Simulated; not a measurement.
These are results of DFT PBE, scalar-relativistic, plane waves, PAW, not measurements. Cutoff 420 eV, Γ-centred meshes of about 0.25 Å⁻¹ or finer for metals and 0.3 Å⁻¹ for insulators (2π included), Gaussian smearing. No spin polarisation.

These are static total energies at zero pressure.

Compare these two cells of Zn3CdSe4, each relaxed at this level.

A.

Space group R3m:H (No. 160). a = 4.127 Å, b = 4.127 Å, c = 40.712 Å, α = 90.00°, β = 90.00°, γ = 120.00°
```json
{"atom": "Zn", "site": "3a", "symmetry": "3m", "x": "0.0000", "y": "0.0000", "z": "0.2472"}
{"atom": "Zn", "site": "3a", "symmetry": "3m", "x": "0.3333", "y": "0.6667", "z": "0.1669"}
{"atom": "Zn", "site": "3a", "symmetry": "3m", "x": "0.6667", "y": "0.3333", "z": "0.0865"}
{"atom": "Cd", "site": "3a", "symmetry": "3m", "x": "0.0000", "y": "0.0000", "z": "0.0014"}
{"atom": "Se", "site": "3a", "symmetry": "3m", "x": "0.0000", "y": "0.0000", "z": "0.3079"}
{"atom": "Se", "site": "3a", "symmetry": "3m", "x": "0.3333", "y": "0.6667", "z": "0.2278"}
{"atom": "Se", "site": "3a", "symmetry": "3m", "x": "0.0000", "y": "0.0000", "z": "0.0669"}
{"atom": "Se", "site": "3a", "symmetry": "3m", "x": "0.6667", "y": "0.3333", "z": "0.1474"}
```

B.

Space group P-43m (No. 215). a = 5.849 Å, b = 5.849 Å, c = 5.849 Å, α = 90.00°, β = 90.00°, γ = 90.00°
```tsv
atom	site	symmetry	x	y	z
Zn	3c	-42.m	0.5000	0.5000	0.0000
Cd	1a	-43m	0.0000	0.0000	0.0000
Se	4e	.3m	0.7390	0.2610	0.7390
```

Task: Which arrangement of the elements on these sites is preferred, and by what margin?

Result: B is lower, by 6 meV/atom. The two share one framework of sites and differ in which element sits where. A has Zn and Cd ordered on zinc blende sites, space group R3m (No. 160), 25.0 Å³/atom and a gap of 0.75 eV on its mesh; B has Zn and Cd ordered on zinc blende sites, space group P-43m (No. 215), 25.0 Å³/atom and a gap of 0.92 eV. Counting Se atoms around Cd and Zn (those within 1.25 times the shortest such distance or 1.15 times the sum of covalent radii), A and B both have Zn 4, Cd 4. Both come from trial cells of a structure search.

Kohn–Sham gaps at this level usually fall short of measured ones. Cells relaxed within their symmetry can be saddle points.

Run times: of two of the runs behind this (PBE cell relaxation; inputs of 8 atoms), the shorter took 49 s of wall time and the longer 5.1 min, on one thread of Intel Xeon 6975P-C (Granite Rapids). Launch command: `dft run input.yaml --threads 1 --pin off --max-ram 2560MiB --backend cpu --events-out ev --progress --plain --runs-dir out`. The hosts were shared with other jobs. The program was a development build.
